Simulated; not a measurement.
FeBiO3 at a changed volume — ⁵⁷Fe Mössbauer parameters

Cell: an entry of the Crystallography Open Database (COD), relaxed with PBE at fixed cell and then changed (volume scaled by 0.94, ions relaxed).

```
Fe Bi O
1.0
     2.72787    1.57493    2.25066
    -2.72787    1.57493    2.25066
     0.00000   -3.14987    2.25066
Fe Bi O
1 1 3
Direct
  0.50000 0.50000 0.50000
  0.00000 0.00000 0.00000
  0.00000 0.50000 0.50000
  0.50000 0.00000 0.50000
  0.50000 0.50000 0.00000
```

Sites (sets of like atoms) are named by element and the number of their first atom in this list.

Level of theory: DFT, PBE, plane waves and PAW, scalar-relativistic, collinear spin, 420 eV cutoff, Γ-centred 12×12×12 k-points, Fermi–Dirac smearing 0.05 eV. Start moments as typed (μB): 5 on each Fe, none on the rest. The program fits them to the shells of the files, so those used differ somewhat.

Isomer shifts (against α-Fe) follow from the electron density at the nucleus, δ = α(ρ − ρ₀), with α = -0.366 mm s⁻¹ a₀³ and ρ₀ = 14904.00 a₀⁻³ from a line fitted to 10 measured compounds at this level of theory (rms miss 0.11 mm/s). ΔE_Q = ½eQV_zz(1 + η²/3)^½ with Q = 0.160 b for the 14.4 keV state. B_c is the Fermi-contact field along the atom's own moment; orbital and dipolar fields are not included.

Task: What would the ⁵⁷Fe spectrum's parameters be?

Result: 

```
site  atoms    first shell  ρ − ρ₀ (a₀⁻³)  δ (mm/s)  ΔE_Q (mm/s)     η  |m| (μB)  B_c (T)
  Fe      1  6 O at 1.94 Å          -1.21      0.44         0.00  0.00      2.56    -14.2
```



With no gap above 0.1 eV, as in a metal, the gradients converge slowly in k; expect changes of a tenth or more on a denser mesh. Semilocal functionals can leave a metal where correlation in the d or f shell opens a gap in the real compound, and that would change the values at and beside Fe. Measured BiFeO3 orders antiferromagnetically, but in this run all moments are parallel, as the start or the cell imposes: fields and spin densities carried over to other atoms belong to this order alone, and gaps, moments and gradients can differ too. Semilocal functionals underestimate the core's spin polarisation, so contact fields of ionic iron come out too small in magnitude. On Fe B_c is a small difference of large parts, and can be wrong severalfold and even in sign.

The relaxation (1 step) took 47 s of wall time (47 s of CPU time) and 0.92 GiB at its peak, on 1 thread of Intel Xeon 6975P-C (Granite Rapids) (x86_64; 16 cores open to the job, memory cap 3.0 GiB, no GPU), a shared host with a load of 0.6 a core.
